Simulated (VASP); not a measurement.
Crystal: ZnGe2N2.

```
CELL_PARAMETERS angstrom
3.55308 0.00000 0.00000
-1.77654 3.07706 0.00000
0.00000 0.00000 12.63198
ATOMIC_POSITIONS crystal
Zn 0.00000 0.00000 0.25000
Zn 0.00000 0.00000 0.75000
Ge 0.66667 0.33333 0.56777
Ge 0.33333 0.66667 0.06777
Ge 0.33333 0.66667 0.43223
Ge 0.66667 0.33333 0.93223
N 0.33333 0.66667 0.60222
N 0.66667 0.33333 0.10222
N 0.66667 0.33333 0.39778
N 0.33333 0.66667 0.89778
```

The cell was built by a generator and needn't be a form met in nature.

| Item | Value |
| --- | --- |
| Program | VASP 6.6.1 |
| Task | relaxation of cell and atoms |
| Functional | PBE |
| Potentials or basis | VASP PAW PBE potentials, release 64 (Zn, Ge_d, N) |
| Cutoff | 520 eV |
| k mesh | 5 × 5 × 1 |
| Occupations | gaussian, width 0.15 eV |
| Spin | no spin polarisation |

At the start: pressure 9.7 GPa; volume 13.81 Å³/atom.

Q: Where does the relaxation end?

A: Over 22 steps the energy falls by 567.6 meV/atom and the volume is 13.40 Å³/atom (-3.0 %); space group P6_3/mmc (No. 194, to 0.05 Å).

The path:
| step | energy change (eV) | largest force (eV/Å) | pressure (GPa) | volume (Å³) |
| --- | --- | --- | --- | --- |
| 1 | 0.0000 | 2.8760 | 9.70 | 138.11 |
| 2 | -1.4770 | 1.3749 | -4.97 | 155.49 |
| 3 | -1.4910 | 1.3519 | -5.74 | 157.49 |
| 4 | -2.3838 | 0.9722 | -3.73 | 150.89 |
| 5 | -2.7589 | 0.6693 | -2.16 | 146.22 |
| 6 | -3.3996 | 1.2962 | 0.09 | 137.08 |
| 7 | -2.8396 | 2.6723 | 11.88 | 119.55 |
| 8 | -3.7628 | 1.3123 | 1.86 | 132.77 |
| 9 | -3.8772 | 1.3367 | 5.83 | 126.09 |
| 10 | -3.9342 | 0.7831 | 3.31 | 129.13 |
| 11 | -4.5402 | 1.5471 | 0.36 | 129.57 |
| 12 | -4.5436 | 1.4805 | 0.71 | 129.57 |
| 13 | -5.3768 | 1.2046 | 1.74 | 130.72 |
| 14 | -5.3834 | 1.1893 | 2.28 | 130.76 |
| 15 | -5.5958 | 0.4744 | -0.58 | 135.35 |
| 16 | -5.5958 | 0.4423 | -0.11 | 135.26 |
| 17 | -5.6410 | 0.2472 | -0.51 | 135.44 |
| 18 | -5.6619 | 0.1086 | -0.97 | 135.59 |
| 19 | -5.6529 | 0.3037 | -2.02 | 135.88 |
| 20 | -5.6667 | 0.1307 | -1.67 | 135.69 |
| 21 | -5.6665 | 0.0879 | 2.00 | 132.35 |
| 22 | -5.6765 | 0.0138 | 0.20 | 133.96 |

Final structure:
```
Zn Ge N
1.0
     3.08261    0.00000    0.00000
    -1.54130    2.66962    0.00000
     0.00000    0.00000   16.27880
Zn Ge N
2 4 4
Direct
  0.00000 0.00000 0.25000
  0.00000 0.00000 0.75000
  0.66667 0.33333 0.60999
  0.33333 0.66667 0.10999
  0.33333 0.66667 0.39001
  0.66667 0.33333 0.89001
  0.33333 0.66667 0.56663
  0.66667 0.33333 0.06663
  0.66667 0.33333 0.43337
  0.33333 0.66667 0.93337
```

Caveat: the k mesh is coarse (spacing up to 0.50 Å⁻¹), so the values aren't converged.

The PBE cell relaxation behind this (10 atoms in its input) took 5.2 min on one MPI rank of Intel Xeon Platinum 8488C (Sapphire Rapids). Command: `mpirun -np 1 vasp_std > vasp.out`. The host was shared with other jobs, which can slow a run.
